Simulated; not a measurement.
Method: DFT PBE, scalar-relativistic, plane waves, PAW. All cells share a 420 eV cutoff and Γ-centred k meshes spaced at most about 0.3 Å⁻¹ (about 0.25 or finer for metals, 2π included). No spin polarisation.

Temperature and zero-point effects are left out.

Compare these two cells of Cd3TeSe2, each relaxed at this level.

A. Space group P3m1 (No. 156), trigonal, a = 4.482 Å, c = 21.964 Å. Cd on its first site is surrounded by 4 Se at 2.69–2.71 Å; Cd on its second site is surrounded by 3 Se at 2.72 Å and 1 Te at 2.87 Å; Cd on its third site has 1 Se at 2.68 Å and 3 Te at 2.81 Å; around Te on its first site lie 4 Cd at 2.81–2.87 Å; Se on its first site has 4 Cd at 2.69–2.71 Å; 7 more sites not described.

B. Space group I-4m2 (No. 119), tetragonal, a = 4.487 Å, c = 18.963 Å. Cd on a site of symmetry 2mm has 2 Se at 2.70 Å and 2 Te at 2.83 Å; Cd on a site of symmetry -4m2 has 4 Se at 2.70 Å; Te has 4 Cd at 2.83 Å; around Se lie 4 Cd at 2.70 Å.

Problem. Which would you expect to be lower, and how large is the difference?

Solution. They are level within the accuracy (5 meV/atom apart, with B the lower in these runs). A has Te and Se ordered on wurtzite sites, space group P3m1 (No. 156), 31.8 Å³/atom and no gap on its mesh; B has Te and Se ordered on zinc blende sites, space group I-4m2 (No. 119), 31.8 Å³/atom and a gap of 0.39 eV. Both come from invented guesses.

For metals, differences of a few meV/atom aren't resolved. Spin–orbit coupling, which can matter for Te, is left out. Kohn–Sham gaps at this level usually fall short of measured ones. The missing spin–orbit coupling can work the other way here. The zero gap of P3m1 may come from the functional, which often closes small gaps. Cells relaxed within their symmetry can be saddle points.
